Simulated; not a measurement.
The calculation used DFT PBE, scalar-relativistic, plane waves, PAW. Cutoff 420 eV, Γ-centred meshes of about 0.25 Å⁻¹ or finer for metals and 0.3 Å⁻¹ for insulators (2π included), Gaussian smearing. No spin polarisation.

All energies are static (0 K, no zero-point motion).

Compare these two cells of Ge₂Cl, each relaxed at this level.

A.

Space group P-3m1 (No. 164). a = 4.127 Å, b = 4.127 Å, c = 11.793 Å, α = 90.00°, β = 90.00°, γ = 120.00°
| atom | site | symmetry | x | y | z |
| --- | --- | --- | --- | --- | --- |
| Ge | 2d | 3m. | 0.3333 | 0.6667 | 0.1716 |
| Ge | 2c | 3m. | 0.0000 | 0.0000 | 0.1056 |
| Cl | 2d | 3m. | 0.3333 | 0.6667 | 0.3564 |

B.

Space group Pmna (No. 53). a = 4.152 Å, b = 13.573 Å, c = 6.135 Å, α = 90.00°, β = 90.00°, γ = 90.00°
```json
{"atom": "Ge", "site": "4h", "symmetry": "m..", "x": "0.5000", "y": "0.7889", "z": "0.3644"}
{"atom": "Ge", "site": "4h", "symmetry": "m..", "x": "0.5000", "y": "0.0718", "z": "0.3686"}
{"atom": "Cl", "site": "4h", "symmetry": "m..", "x": "0.5000", "y": "0.6441", "z": "0.5147"}
```

Question: Which would you expect to be lower, and how large is the difference?

Answer: A is lower, by 21 meV/atom. A has space group P-3m1 (No. 164), 29.0 Å³/atom and no gap on its mesh; B has space group Pmna (No. 53), 28.8 Å³/atom and no gap. Counting Cl atoms around Ge (those within 1.25 times the shortest such distance or 1.15 times the sum of covalent radii; a plus sign parts nearer from farther groups; the shortest distance is added where it is long for a bond; a slash parts the counts of unlike sites), A has Ge 1/3 from 3.8 Å and B has Ge 1/1+2 from 3.9 Å. A and B both hold Ge–Ge nets. In A, Ge on its first site is surrounded by 1 Cl at 2.18 Å and 3 Ge at 2.51 Å; Ge on its second site is surrounded by 4 Ge at 2.49–2.51 Å; Cl is surrounded by 1 Ge at 2.18 Å. In B, Ge on its first site has 1 Cl at 2.17 Å and 3 Ge at 2.50–2.51 Å; Ge on its second site has 4 Ge at 2.50–2.54 Å; Cl is surrounded by 1 Ge at 2.17 Å. Both come from trial cells of a structure search.

Weakly bound directions are ill-defined at this level, which has no dispersion term (P-3m1, Pmna), and this can change margins and order among such cells. The zero gap of P-3m1, Pmna may come from the functional, which often closes small gaps, or the cell may be a true semimetal. With atoms moved at random, A came back. B had no clear such test and can be a saddle point.

Wall time of the runs, where recorded: PBE cell relaxation (2 runs, 6 to 12 atoms), 7.3 to 20 min each on one thread; PBE phonon run, 19 min on 3 threads. They ran on Intel Xeon at 2.5 GHz (Skylake/Cascade Lake). Launch command of the longest: `dft run input.yaml --threads 1 --pin off --max-ram 2560MiB --backend cpu --events-out ev --progress --plain --runs-dir out`. Each time covers all that its run computed. The hosts were shared, so the times are rough. The program was a development build.
